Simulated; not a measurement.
## EuS in the WC-type structure

The computed numbers are results of PBE, scalar-relativistic (collinear spin) in a plane-wave PAW code at 420 eV, 10×10×10 k-mesh, Gaussian smearing of 0.05 eV; PAW files: the program's generated set soft_2.

```cif
data_structure
_symmetry_space_group_name_H-M 'P 1'
_symmetry_Int_Tables_number 1
_cell_length_a 4.0079
_cell_length_b 4.0079
_cell_length_c 3.6951
_cell_angle_alpha 90.000
_cell_angle_beta 90.000
_cell_angle_gamma 120.000
_cell_volume 51.40
loop_
_atom_site_label
_atom_site_type_symbol
_atom_site_fract_x
_atom_site_fract_y
_atom_site_fract_z
_atom_site_occupancy
Eu1 Eu 0.00000 0.00000 0.00000 1
S1 S 0.66667 0.33333 0.50000 1
```

This is a trial structure: such lanthanide and actinide compounds mostly take the rock-salt structure.

Magnetic state: ferromagnetic, site spin moments Eu 6.77; S -0.06 μB.

Path: Γ–M–K–Γ–A–L–H–A | L–M | H–K, with Γ = (0.000, 0.000, 0.000), M = (0.500, 0.000, 0.000), K = (0.333, 0.333, 0.000), A = (0.000, 0.000, 0.500), L = (0.500, 0.000, 0.500), H = (0.333, 0.333, 0.500) in reciprocal vectors of the calculation's cell.

**Question.** Is it a metal or an insulator, and if it has a gap, where are the band edges on this path?

**Answer.** A semimetal or zero-gap crystal: the filled and empty bands only touch or barely overlap.

Bands as a text map, energy in eV from the Fermi level (dashes), each leg drawn with the same width, + spin up, o spin down, # both:
```
  3.71 |##o ++#####o   oo + ##o   #  #o o+    o##oo#o  ##      +###ooo#+#  
  3.43 |  oo+ + ++o#ooo# +o + +   ###o+   o###+     ++o o##o   o+      o oo
  3.14 |  +  o   ++o##o   +#   o  o+ #oo##+          #oo#  +# o+       +##o
  2.86 |   +o+     + o# +      +o#+ ++oo+             +o++   #+          ##
  2.57 |   #+       +++#oo#o     ooooo++          o    +oo         o    + +
  2.29 |  o          +++++ +    #+   o          oo o   +o           oo   ++
  2.00 |  +          oo        oo+    +       oo                      ooooo
  1.71 | o          o  o    o o+  ++++o   oooo      o  o++oooo             
  1.43 |o+         o ++ o   +o+ +    + ooo       ++  oo +     o    +++  +++
  1.14 |+         o +  + o   + o      +       +++  +           o      ++   
  0.86 |   ooo   o +    + o    +       +  ++++      +  +  +++++ o          
  0.57 | oo   ooo +      + oo o         ++           ++          oo        
  0.29 |o        +        +  o+                                +           
  0.00 |++++++++++++++++++++++--++++++++---------------+++---++++++---+++++
 -0.29 |+++++++++++++++++++++++++++++++++++++++++++++++++++++++++++++++++++
 -0.57 |+++                 +++++                                          
 -0.86 |                                                                   
 -1.14 |                                                                   
 -1.43 |                                                                   
 -1.71 |                                                                   
 -2.00 |oo                  oo                                             
 -2.29 |++#o              o#++o                                            
 -2.57 |   +#oooo       o#+   +  ooooo                  oo      ooo        
 -2.86 |####+++#########+o#######+++++#o      oo#####oo##+     ######    ##
 -3.14 | +        +o    o+  #  +       ##o  o#++     +++     o##+    #  #  
 -3.43 |  #        +#ooo+  o            ####+         #   #####       o#  o
 -3.71 |   o         +++   +    o        +ooo        o    oo#+       o#oo#+
 -4.00 |   +              o     +         +++ooooooo +    ++       oo+ ##  
        Γ      M      K      Γ      A      L      H      AL       MH      K
```

Formal charges Eu²⁺, S²⁻ leave Eu²⁺ with an open 4f⁷ shell. Exchange should fill one spin channel of a half-filled shell and leave an insulator, so a metal points to the functional or the structure. The run still finds no gap: within 0.1 eV of the Fermi level the projected states are 92 % Eu 4f.

Semilocal functionals without a Hubbard U often give a metal, as here, for f-electron compounds that are insulators. No spin–orbit coupling, a notable omission for heavy elements. The run wasn't fully tested for a lower electronic state. Site moments are of spin, integrated over atomic spheres. The moments were started parallel, and the real magnetic order may be another.

Run time: the run behind this (2 atoms in its input, 2 SCF iterations) took 39 s on 2 threads of Arm Neoverse V2, with a peak memory of 0.56 GiB. Command: `dft run input.yaml --threads 2 --pin off --max-ram 2662MiB --backend cpu --events-out ev --progress --plain --runs-dir out`. The host was shared, and the program was a development build.
